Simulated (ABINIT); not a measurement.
# TiTe (P4/nmm) in ABINIT: single point with RPBE

Aim: the single point of TiTe with RPBE.

Program: ABINIT 10.8.3 (patched build). These are calculated values, not measurements. Logs are shortened: lines on timing, memory, paths and dates and some standing lists are left out, and cuts for length are marked. The log counts tension as positive stress, the text compression.

## 1. The structure

It takes space group P4/nmm (No. 129, tetragonal). The conventional cell has a = 4.517 Å, b = 4.517 Å, c = 6.614 Å, α = 90.00°, β = 90.00°, γ = 90.00°. Ti (site symmetry -4m2) has 4 Te at 2.87 Å and 4 Ti at 3.19 Å as nearest neighbours. Around Te (site symmetry 4mm) lie 4 Ti at 2.87 Å.

The cell was built by a generator and needn't be a form met in nature.

## 2. Single point, RPBE

Input file run.abi:

```
# Pseudopotentials
pp_dirpath "./"
pseudos "22_Ti_12_2.0_2.8_pbe_n_v1.0.psp8, 52_Te_16_2.3_2.3_pbe_n_v1.0.psp8"

# Structure
acell 3*1.0
rprim
     8.5363731977     0.0000000000     0.0000000000
     0.0000000000     8.5363731977     0.0000000000
     0.0000000000     0.0000000000    12.4988806466
ntypat 2
znucl 22 52
natom 4
typat 1 1 2 2
xred
     0.0000000000     0.0000000000     0.0000000000
     0.5000000000     0.5000000000     0.0000000000
     0.5000000000     0.0000000000     0.2670000000
     0.0000000000     0.5000000000     0.7330000000

# Plane-wave basis
ecut 26.0

# k points
kptopt 1
ngkpt 4 4 3
nshiftk 1
shiftk 0.0 0.0 0.0

# Exchange and correlation
ixc 15

# Bands and occupations
nband 34
occopt 3
tsmear 0.05 eV

# SCF cycle
nstep 100
tolvrs 1.0e-10

# Output
iomode 3
prtwf 0
prtden 0
prteig 0
prtebands 0
enunit 2
prtvol 2
```

Potentials or basis: SPMS NC PBE v1.0.

Command:

```bash
abinit run.abi > log 2>&1
```

run.abo:

```text
.Version 10.8.3 of ABINIT
 Symmetries : space group P4/n m m (#129); Bravais tP (primitive tetrag.)
================================================================================
 Values of the parameters that define the memory need of the present run
     intxc =       0    ionmov =       0      iscf =       7    lmnmax =       6
     lnmax =       6     mgfft =      60  mpssoang =       3    mqgrid =    3001
     natom =       4  nloc_mem =       1    nspden =       1   nspinor =       1
    nsppol =       1      nsym =      16    n1xccc =    2501    ntypat =       2
    occopt =       3   xclevel =       2
       mpw =        5792          nfft =       96000          nkpt =          12
================================================================================
================================================================================

--------------------------------------------------------------------------------
------------- Echo of variables that govern the present computation ------------
--------------------------------------------------------------------------------
 -outvars: echo values of preprocessed input variables --------
            acell      1.0000000000E+00  1.0000000000E+00  1.0000000000E+00 Bohr
              amu      4.78800000E+01  1.27600000E+02
             ecut      2.60000000E+01 Hartree
           enunit           2
              ixc          15
         kptrlatt        4    0    0      0    4    0      0    0    3
          kptrlen      3.41454928E+01
            natom           4
            nband          34
            ngfft          40      40      60
             nkpt          12
            nstep         100
             nsym          16
           ntypat           2
           occopt           3
           prtden           0
        prtebands           0
           prteig           0
           prtvol           2
            prtwf           0
            rprim      8.5363731977E+00  0.0000000000E+00  0.0000000000E+00
                       0.0000000000E+00  8.5363731977E+00  0.0000000000E+00
                       0.0000000000E+00  0.0000000000E+00  1.2498880647E+01
          spgroup         129
           tolvrs      1.00000000E-10
           tsmear      1.83746611E-03 Hartree
            typat      1  1  2  2
           xangst      0.0000000000E+00  0.0000000000E+00  0.0000000000E+00
                       2.2586270785E+00  2.2586270785E+00  0.0000000000E+00
                       2.2586270785E+00  0.0000000000E+00  1.7659707864E+00
                       0.0000000000E+00  2.2586270785E+00  4.8481520091E+00
            xcart      0.0000000000E+00  0.0000000000E+00  0.0000000000E+00
                       4.2681865988E+00  4.2681865988E+00  0.0000000000E+00
                       4.2681865988E+00  0.0000000000E+00  3.3372011326E+00
                       0.0000000000E+00  4.2681865988E+00  9.1616795140E+00
             xred      0.0000000000E+00  0.0000000000E+00  0.0000000000E+00
                       5.0000000000E-01  5.0000000000E-01  0.0000000000E+00
                       5.0000000000E-01  0.0000000000E+00  2.6700000000E-01
                       0.0000000000E+00  5.0000000000E-01  7.3300000000E-01
            znucl       22.00000   52.00000

================================================================================

 chkinp: Checking input parameters for consistency.

================================================================================
== DATASET  1 ==================================================================

--- !DatasetInfo
iteration_state: {dtset: 1, }
dimensions: {natom: 4, nkpt: 12, mband: 34, nsppol: 1, nspinor: 1, nspden: 1, mpw: 5792, }
cutoff_energies: {ecut:  26.0, pawecutdg:  -1.0, }
electrons: {nelect:   5.60000000E+01, charge:   0.00000000E+00, occopt:   3.00000000E+00, tsmear:   1.83746611E-03, }
meta: {optdriver: 0, ionmov: 0, optcell: 0, iscf: 7, paral_kgb: 0, }
...
[... 223 lines left out ...]
 Fermi (or HOMO) energy (hartree) =   0.15788   Average Vxc (hartree)=  -0.31895
 Eigenvalues (hartree) for nkpt=  12  k points:
 kpt#   1, nband= 34, wtk=  0.02083, kpt=  0.0000  0.0000  0.0000 (reduced coord)
  -1.95647   -1.95555   -1.20335   -1.20335   -1.20333   -1.20327   -1.20327   -1.20322
  -1.20293   -1.20293   -1.20258   -1.20256   -1.08840   -1.08708   -1.08228   -1.08228
  -1.07776   -1.07776   -0.27039   -0.24690   -0.00106    0.05981    0.06105    0.06105
   0.06818    0.06818    0.12580    0.17095    0.17561    0.17720    0.20533    0.20533
   0.22004    0.22087
      occupation numbers for kpt#   1
   2.00000    2.00000    2.00000    2.00000    2.00000    2.00000    2.00000    2.00000
   2.00000    2.00000    2.00000    2.00000    2.00000    2.00000    2.00000    2.00000
   2.00000    2.00000    2.00000    2.00000    2.00000    2.00000    2.00000    2.00000
   2.00000    2.00000    2.00000    0.00163    0.00013    0.00005    0.00000    0.00000
   0.00000    0.00000
 kpt#   2, nband= 34, wtk=  0.08333, kpt=  0.2500  0.0000  0.0000 (reduced coord)
  -1.95633   -1.95569   -1.20333   -1.20333   -1.20332   -1.20328   -1.20325   -1.20321
  -1.20293   -1.20292   -1.20258   -1.20257   -1.08819   -1.08726   -1.08173   -1.08162
  -1.07853   -1.07843   -0.26407   -0.24696    0.01230    0.03898    0.04016    0.06193
   0.06356    0.06891    0.13602    0.16038    0.16951    0.18178    0.19545    0.20260
[... 112 lines left out ...]
   2.00000    2.00000    2.00000    2.00000    2.00000    2.00000    2.00000    2.00000
   2.00000    2.00000    1.99328    1.99328    1.43689    1.43689    0.00000    0.00000
   0.00000    0.00000
 kpt#  12, nband= 34, wtk=  0.04167, kpt=  0.5000  0.5000  0.3333 (reduced coord)
  -1.95600   -1.95600   -1.20331   -1.20331   -1.20324   -1.20324   -1.20322   -1.20322
  -1.20292   -1.20292   -1.20259   -1.20259   -1.08767   -1.08767   -1.08312   -1.08312
  -1.07732   -1.07732   -0.24549   -0.24549    0.00974    0.00974    0.04869    0.04869
   0.06259    0.06259    0.14101    0.14101    0.14501    0.14501    0.19209    0.19209
   0.19903    0.19904
      occupation numbers for kpt#  12
   2.00000    2.00000    2.00000    2.00000    2.00000    2.00000    2.00000    2.00000
   2.00000    2.00000    2.00000    2.00000    2.00000    2.00000    2.00000    2.00000
   2.00000    2.00000    2.00000    2.00000    2.00000    2.00000    2.00000    2.00000
   2.00000    2.00000    1.99979    1.99979    1.99818    1.99818    0.00000    0.00000
   0.00000    0.00000
 Fermi (or HOMO) energy (eV) =   4.29603   Average Vxc (eV)=  -8.67895
 Eigenvalues (   eV  ) for nkpt=  12  k points:
 kpt#   1, nband= 34, wtk=  0.02083, kpt=  0.0000  0.0000  0.0000 (reduced coord)
 -53.23815  -53.21330  -32.74475  -32.74475  -32.74437  -32.74261  -32.74261  -32.74137
 -32.73352  -32.73326  -32.72382  -32.72346  -29.61677  -29.58103  -29.45046  -29.45046
 -29.32742  -29.32742   -7.35782   -6.71859   -0.02888    1.62745    1.66125    1.66125
   1.85514    1.85514    3.42314    4.65176    4.77870    4.82184    5.58743    5.58744
   5.98764    6.01026
 kpt#   2, nband= 34, wtk=  0.08333, kpt=  0.2500  0.0000  0.0000 (reduced coord)
 -53.23448  -53.21691  -32.74440  -32.74430  -32.74397  -32.74289  -32.74207  -32.74113
 -32.73339  -32.73322  -32.72387  -32.72362  -29.61110  -29.58578  -29.43534  -29.43251
 -29.34842  -29.34551   -7.18566   -6.72018    0.33470    1.06066    1.09270    1.68523
   1.72954    1.87514    3.70122    4.36424    4.61267    4.94661    5.31837    5.51293
   5.89829    6.20790
 kpt#   3, nband= 34, wtk=  0.04167, kpt=  0.5000  0.0000  0.0000 (reduced coord)
 -53.22566  -53.22566  -32.74371  -32.74371  -32.74361  -32.74361  -32.74121  -32.74121
 -32.73322  -32.73322  -32.72385  -32.72385  -29.59796  -29.59796  -29.39484  -29.39484
 -29.38908  -29.38908   -6.86348   -6.86348    0.50561    0.50561    1.23737    1.23737
   1.84631    1.84631    4.46579    4.46579    4.49826    4.49826    4.88982    4.88982
[... 40 lines left out ...]
 -29.38330  -29.32142   -6.95737   -6.77708    0.34993    0.80295    0.99462    1.48117
   1.66174    2.00117    3.75762    4.16385    4.42066    4.65213    5.30035    5.37635
   5.81428    5.86331
 kpt#  11, nband= 34, wtk=  0.16667, kpt=  0.5000  0.2500  0.3333 (reduced coord)
 -53.22563  -53.22563  -32.74389  -32.74389  -32.74260  -32.74260  -32.74114  -32.74114
 -32.73318  -32.73318  -32.72396  -32.72396  -29.59744  -29.59744  -29.44885  -29.44885
 -29.33734  -29.33734   -6.77143   -6.77143    0.28814    0.28814    1.33532    1.33532
   1.84167    1.84167    4.01140    4.01140    4.24920    4.24920    5.19304    5.19304
   5.60298    5.60298
 kpt#  12, nband= 34, wtk=  0.04167, kpt=  0.5000  0.5000  0.3333 (reduced coord)
 -53.22559  -53.22559  -32.74384  -32.74384  -32.74172  -32.74172  -32.74115  -32.74115
 -32.73316  -32.73316  -32.72408  -32.72408  -29.59690  -29.59690  -29.47308  -29.47308
 -29.31541  -29.31541   -6.68017   -6.68017    0.26495    0.26495    1.32487    1.32487
   1.70315    1.70315    3.83705    3.83705    3.94602    3.94602    5.22703    5.22703
   5.41598    5.41605
 Total charge density [el/Bohr^3]
)     Maximum=    1.2147E+00  at reduced coord.    0.9500    0.9500    0.0000
)Next maximum=    1.2147E+00  at reduced coord.    0.0500    0.9500    0.0000
)     Minimum=    1.3956E-03  at reduced coord.    0.0000    0.0000    0.5000
)Next minimum=    1.3956E-03  at reduced coord.    0.5000    0.5000    0.5000
   Integrated=    5.6000E+01

--- !EnergyTerms
iteration_state     : {dtset: 1, }
comment             : Components of total free energy in Hartree
kinetic             :  1.38859136292995E+02
hartree             :  9.68561422559225E+01
xc                  : -6.10975908339597E+01
Ewald energy        : -1.67785713497293E+02
psp_core            :  6.85309923762550E+00
local_psp           : -2.85032695803185E+02
non_local_psp       : -4.50378369305019E+01
internal            : -3.16385459278396E+02
'-kT*entropy'       : -1.91010728889488E-03
total_energy        : -3.16387369385685E+02
total_energy_eV     : -8.60933891170374E+03
band_energy         : -4.47593381168994E+01
...

 Cartesian components of stress tensor (hartree/bohr^3)
  sigma(1 1)=  1.71947996E-04  sigma(3 2)=  0.00000000E+00
  sigma(2 2)=  1.71947996E-04  sigma(3 1)=  0.00000000E+00
  sigma(3 3)=  1.10147231E-04  sigma(2 1)=  0.00000000E+00

-Cartesian components of stress tensor (GPa)         [Pressure= -4.4528E+00 GPa]
- sigma(1 1)=  5.05888471E+00  sigma(3 2)=  0.00000000E+00
- sigma(2 2)=  5.05888471E+00  sigma(3 1)=  0.00000000E+00
- sigma(3 3)=  3.24064342E+00  sigma(2 1)=  0.00000000E+00

== END DATASET(S) ==============================================================
================================================================================

 -outvars: echo values of variables after computation  --------
            acell      1.0000000000E+00  1.0000000000E+00  1.0000000000E+00 Bohr
           etotal     -3.1638736939E+02
            fcart      5.9923222823E-31 -2.0792636353E-31  1.2622904843E-31
                      -6.9453181152E-31  6.2377909060E-31  2.5245809686E-31
                      -1.2432263819E-30 -1.6865138375E-30 -1.9493885470E-02
                       1.3385259652E-30  1.2706611105E-30  1.9493885470E-02
            rprim      8.5363731977E+00  0.0000000000E+00  0.0000000000E+00
                       0.0000000000E+00  8.5363731977E+00  0.0000000000E+00
                       0.0000000000E+00  0.0000000000E+00  1.2498880647E+01
           strten      1.7194799649E-04  1.7194799649E-04  1.1014723117E-04
                       0.0000000000E+00  0.0000000000E+00  0.0000000000E+00
           xangst      0.0000000000E+00  0.0000000000E+00  0.0000000000E+00
                       2.2586270785E+00  2.2586270785E+00  0.0000000000E+00
                       2.2586270785E+00  0.0000000000E+00  1.7659707864E+00
                       0.0000000000E+00  2.2586270785E+00  4.8481520091E+00
             xred      0.0000000000E+00  0.0000000000E+00  0.0000000000E+00
                       5.0000000000E-01  5.0000000000E-01  0.0000000000E+00
                       5.0000000000E-01  0.0000000000E+00  2.6700000000E-01
                       0.0000000000E+00  5.0000000000E-01  7.3300000000E-01
 Calculation completed.
```

It took 3.9 min on 1 thread of Intel Xeon Platinum 8259CL at 2.50GHz (Skylake/Cascade Lake), shared host; peak memory 0.11 GiB.

Results:

```yaml
Free_energy: -8609.3389 eV
Pressure: -4.5 GPa
Largest_force: 1.002 eV/Å
Band_gap_on_the_k_mesh: none (metal or under the smearing width)
Valence_electrons_inside_the_program's_atomic_spheres: Ti 9.48; Te 11.95
```

Forces on the atoms (eV/Å):
```
Ti   0.000  0.000  0.000
Ti   0.000  0.000  0.000
Te   0.000  0.000 -1.002
Te   0.000  0.000  1.002
```

Caveat: the potentials were made for another functional, which shifts forces and pressure; this functional lacks dispersion, which binds the layers, so the pressure and a relaxed spacing across them are unreliable. Spin-orbit coupling is left out, which matters for the levels of Te.
